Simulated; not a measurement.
The calculation used an electronic-structure code, DFT PBE, scalar-relativistic, plane waves, PAW. All cells share a 420 eV cutoff and Γ-centred k meshes spaced about 0.3 Å⁻¹ or finer (0.25 for metals, 2π included). No spin polarisation in the final relaxations.

All energies are static (0 K, no zero-point motion). All come from trial cells, and lower structures may exist.

Question: Order these relaxed structures of Ti₂Te₂Mo by energy, lowest first, with the energy over the lowest of them.
A. Space group P-3m1 (No. 164), trigonal, a = 3.260 Å, c = 12.467 Å. Ti is surrounded by 3 Mo at 2.68 Å, 3 Te at 2.85 Å and 6 Ti at 3.26 Å; around Te lie 3 Ti at 2.85 Å and 6 Te at 3.26 Å; Mo is surrounded by 6 Ti at 2.68 Å and 6 Mo at 3.26 Å.
B. Space group I4/mmm (No. 139), tetragonal, a = 3.461 Å, c = 18.712 Å. Ti has 4 Mo at 2.84 Å, 4 Te at 2.84 Å, 1 Ti at 2.87 Å and 4 Ti at 3.46 Å; Te has 4 Ti at 2.84 Å, 1 Mo at 2.88 Å and 4 Te at 3.46 Å; Mo is surrounded by 8 Ti at 2.84 Å, 2 Te at 2.88 Å and 4 Mo at 3.46 Å.
C. Space group P4mm (No. 99), tetragonal, a = 4.129 Å, c = 6.594 Å. Around Ti lie 2 Mo at 2.68 Å, 4 Te at 2.85–2.89 Å and 4 Ti at 2.92 Å; around Te on its first site lie 4 Ti at 2.85 Å and 1 Mo at 2.93 Å; Te on its second site has 4 Ti at 2.89 Å and 4 Mo at 2.94 Å; Mo has 4 Ti at 2.68 Å and 5 Te at 2.93–2.94 Å.

Answer: B (0 meV/atom), C (275 meV/atom), A (341 meV/atom). Forms: B I4/mmm; C P4mm; A P-3m1. Counting Te atoms around Mo and Ti (those within 1.25 times the shortest such distance or 1.15 times the sum of covalent radii, 1.27 where that leaves under three; a plus sign parts nearer from farther groups; the shortest distance is added where it exceeds 1.18 times the sum of covalent radii): B has Ti 4, Mo 2; C has Ti 4, Mo 5; A has Ti 3, Mo 6+6 from 4.5 Å.

These runs have no spin–orbit coupling, which can matter for Te. A magnetic state wasn't ruled out in cells without spin, among them P-3m1. With atoms moved at random, I4/mmm came back. Without a clear test, and held by symmetry: P4mm and P-3m1.

Some types were kept out of the candidates beforehand, so the set may lack a known form.

Cost: 6 of the runs behind this (PBE cell relaxation; inputs of 5 atoms) took 19 s to 2 min of wall time each (median 58 s), on one thread of Intel Xeon 6975P-C (Granite Rapids). Launch command: `dft run input.yaml --threads 1 --pin off --max-ram 2560MiB --backend cpu --events-out ev --progress --plain --runs-dir out`. The hosts were shared, so the times are rough. The program was a development build.
